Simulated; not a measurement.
The calculation used DFT PBE, scalar-relativistic, plane waves, PAW. All cells share a 420 eV cutoff and Γ-centred k meshes spaced about 0.3 Å⁻¹ or finer (0.25 for metals, 2π included). No spin polarisation.

Structures of B₃Ru₅, relaxed with PBE:

#1.

```cif
data_structure
_symmetry_space_group_name_H-M 'P-6m2'
_symmetry_Int_Tables_number 187
_cell_length_a 2.8093
_cell_length_b 2.8093
_cell_length_c 13.1067
_cell_angle_alpha 90.000
_cell_angle_beta 90.000
_cell_angle_gamma 120.000
_cell_volume 89.58
loop_
_atom_site_label
_atom_site_type_symbol
_atom_site_symmetry_multiplicity
_atom_site_Wyckoff_symbol
_atom_site_fract_x
_atom_site_fract_y
_atom_site_fract_z
_atom_site_occupancy
B1 B 1 b 0.00000 0.00000 0.50000 1
B2 B 2 g 0.00000 0.00000 0.11194 1
Ru1 Ru 2 i 0.66667 0.33333 0.39037 1
Ru2 Ru 1 c 0.33333 0.66667 0.00000 1
Ru3 Ru 2 h 0.33333 0.66667 0.78058 1
```

#2.

```cif
data_structure
_symmetry_space_group_name_H-M 'P6_3/mcm'
_symmetry_Int_Tables_number 193
_cell_length_a 6.3037
_cell_length_b 6.3037
_cell_length_c 5.1075
_cell_angle_alpha 90.000
_cell_angle_beta 90.000
_cell_angle_gamma 120.000
_cell_volume 175.77
loop_
_atom_site_label
_atom_site_type_symbol
_atom_site_symmetry_multiplicity
_atom_site_Wyckoff_symbol
_atom_site_fract_x
_atom_site_fract_y
_atom_site_fract_z
_atom_site_occupancy
B1 B 6 g 0.00000 0.59836 0.25000 1
Ru1 Ru 6 g 0.75684 0.75684 0.25000 1
Ru2 Ru 4 d 0.66667 0.33333 0.50000 1
```

#3.

```cif
data_structure
_symmetry_space_group_name_H-M 'P-6m2'
_symmetry_Int_Tables_number 187
_cell_length_a 2.8302
_cell_length_b 2.8302
_cell_length_c 12.8283
_cell_angle_alpha 90.000
_cell_angle_beta 90.000
_cell_angle_gamma 120.000
_cell_volume 88.99
loop_
_atom_site_label
_atom_site_type_symbol
_atom_site_symmetry_multiplicity
_atom_site_Wyckoff_symbol
_atom_site_fract_x
_atom_site_fract_y
_atom_site_fract_z
_atom_site_occupancy
B1 B 2 g 0.00000 0.00000 0.72645 1
B2 B 1 b 0.00000 0.00000 0.50000 1
Ru1 Ru 2 i 0.66667 0.33333 0.83419 1
Ru2 Ru 2 i 0.66667 0.33333 0.38814 1
Ru3 Ru 1 a 0.00000 0.00000 0.00000 1
```

With PBE the energies per atom relative to #1 are: #2 +35 meV, #3 −91 meV.

Question: What do the differences become with r2SCAN (500 eV) at these PBE geometries?

Answer: The order stays #3 < #1 < #2.

```
cell     group  coarse PBE screen (meV/atom, to 10)  PBE, fine mesh (meV/atom)  r2SCAN at the PBE cell (meV/atom)  r2SCAN pressure (GPa)  gap PBE (eV)  gap r2SCAN (eV)
  #1     P-6m2                                    0                          0                                  0                   -4.3          0.00             0.00
  #2  P6_3/mcm                                   40                         35                                 41                   -4.9          0.00             0.00
  #3     P-6m2                                  -90                        -91                                -96                   -4.5          0.00             0.00
```

Energies count from #1, gaps are read on the mesh, and pressure is positive in compression.

Trial moments fell under 0.15 μB along the way in P-6m2 and P6_3/mcm; another start might hold them. With atoms moved at random, #3 came back. #1 and #2 had no clear such test and can be saddle points.

Wall times, where recorded: PBE single point (3 runs, 8 to 16 atoms), 25 to 52 s each on one thread; r2SCAN single point (3 runs, 8 to 16 atoms), 44 to 61 s each on one thread; PBE cell relaxation (3 runs, 8 to 16 atoms), 1.9 to 3 min each on one thread; PBE phonon run, 29 min on 3 threads. They ran on Intel Xeon at 2.7 GHz. Launch command of the longest: `dft run input.yaml --threads 3 --pin off --max-ram 7680MiB --backend cpu --events-out ev --progress --plain --runs-dir out`. This isn't a like-for-like benchmark. The hosts were shared, and the program was a development build.
